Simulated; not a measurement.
# rocksalt-structured GdP

Computed with an electronic-structure code (plane waves, PAW, 500 eV cutoff): r²SCAN, scalar-relativistic, collinear spin, Γ-centred 10×10×10 mesh, 0.05 eV Gaussian smearing; PAW files: the program's generated set soft_2.

```
CELL_PARAMETERS angstrom
0.00000 2.87055 2.87055
2.87055 0.00000 2.87055
2.87055 2.87055 0.00000
ATOMIC_POSITIONS crystal
Gd 0.50000 0.50000 0.50000
P 0.00000 0.00000 0.00000
```

The cell was built from a prototype; rock salt is the usual structure of such lanthanide and actinide compounds.

```json
{
  "Space group": "Fm-3m (No. 225)",
  "Volume": "23.65 Å³/atom",
  "Band gap": "zero (metallic)",
  "Density of states at the Fermi level": "0.05 states/(eV·atom) (so small a value isn't resolved on this mesh)",
  "Magnetic state": "ferromagnetic",
  "Site spin moments": "Gd 7.00; P -0.11 μB",
  "Spin moment of the cell": "7.00 μB",
  "Bader charges": "Gd 1.74; P -1.74 e",
  "f electrons (orthogonalised atomic orbitals)": "Gd 7.06",
  "Bulk modulus (Birch–Murnaghan)": "85 GPa",
  "Pressure derivative B0′": "3.8"
}
```

Task: Estimate the formation energy from the elements (0 K, uncorrected) at this level of theory (r²SCAN).

Result: -1.79 eV/atom.

Hund's first rule gives Gd³⁺ with 7 f electrons 7 unpaired spins, a spin moment of 7 μB; the run has 7.00 μB on Gd (atomic spheres) and 7.06 f electrons on orthogonalised orbitals. The moment is close to the ion's, so in this run the shell is localised and nearly fully polarised.

Formal charges Gd³⁺, P³⁻ leave Gd³⁺ with an open 4f⁷ shell. The run still finds no gap: within 0.1 eV of the Fermi level the projected states are 50 % P 3p, 49 % Gd 5d.

Without a U the 4f levels of Gd lie too near the Fermi level, so their share of the states there, and what hangs on it, is overstated. These numbers lack spin–orbit coupling. The run wasn't fully tested for a lower electronic state. Site moments are of spin, integrated over atomic spheres. The moments were started parallel, and the real magnetic order may be another.

Run times: 6 of the runs behind this (inputs of 2 atoms) took 7 to 29 s of wall time each (median 8.4 s), on 2 threads of Intel Xeon Platinum 8488C (Sapphire Rapids). Launch command: `dft run input.yaml --threads 2 --pin off --max-ram 2662MiB --backend cpu --events-out ev --progress --plain --runs-dir out`. The hosts were shared, so the times are rough. The program was a development build.
